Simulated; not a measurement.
The elements of this relaxed trial crystal are hidden behind letters.

```
lattice vectors (Å)
  -2.6973    2.6973    5.1536
   2.6973   -2.6973    5.1536
   2.6973    2.6973   -5.1536
fractional positions
X 0.5000 0.0000 0.5000
X 0.0000 0.5000 0.5000
X 0.2817 0.2817 0.0000
X 0.7183 0.7183 0.0000
Z 0.0000 0.0000 0.0000
```

These are results of DFT PBE, scalar-relativistic, plane waves, PAW, and for the lanthanide a 4f-in-core norm-conserving potential, in the program, not measurements. Plane waves to 690 eV, an 8×8×8 mesh through Γ for the 5-atom cell and 0.10 eV Gaussian smearing; collinear spin.

* Space group: I4/mmm (No. 139)
* Conventional cell: a = 5.395 Å, c = 10.307 Å
* Volume per atom: 29.99 Å³
* Density: 7.83 g/cm³
* Energy over the elements: +0.38 eV/atom
* Gap on the 8×8×8 mesh of the 5-atom cell: 0 eV (a metal)
* Net moment per atom: 0.28 μB

Energies are uncorrected and count from the elements' standard states at the same level.

Problem. X is a lanthanide and Z is a d-block element of period 4. Which elements are they?

Solution. X = Ho, Z = Ti, so the formula is Ho4Ti. Density times volume gives a mean mass of 7.83 × 29.99/1.6605 = 141.4 u per atom, and this set has 141.5 u. Among the elements that the hints allow, noble gases aside, only these give it. Ho on a site of symmetry mmm is surrounded by 2 Ti at 2.70 Å, 4 Ho at 3.51 Å and 8 Ho at 3.81–3.96 Å; around Ho on a site of symmetry 4mm lie 1 Ti at 2.90 Å, 4 Ho at 3.51 Å and 8 Ho at 3.87–3.96 Å; Ti has 4 Ho at 2.70 Å and 2 Ho at 2.90 Å.

The magnetic state reached may not be the lowest. A structure relaxed within its symmetry needn't be a true minimum. Another cell of the same search, in I4/mmm, lies 71 meV/atom lower, so this cell isn't the stable form at this level.

The lanthanide is trivalent by construction, without f bands, f moments or other valences. The reference runs of the other elements, and any phases without the lanthanide, used 420 eV, which shifts energies against them by under 10 meV/atom. The lanthanide's reference is the lowest of its hcp, dhcp and fcc cells.

Wall time of the runs with 5 atoms in the input, where recorded: PBE single point, 44 s; PBE cell relaxation (3 runs), 1.8 to 18 min each. They ran on one thread of AMD EPYC 7R43 (Zen 3). Launch command: `dft run input.yaml --threads 1 --pin off --max-ram 2816MiB --backend cpu --events-out ev --progress --plain --runs-dir out`. This isn't a like-for-like benchmark. The hosts were shared with other jobs. The program was a development build.
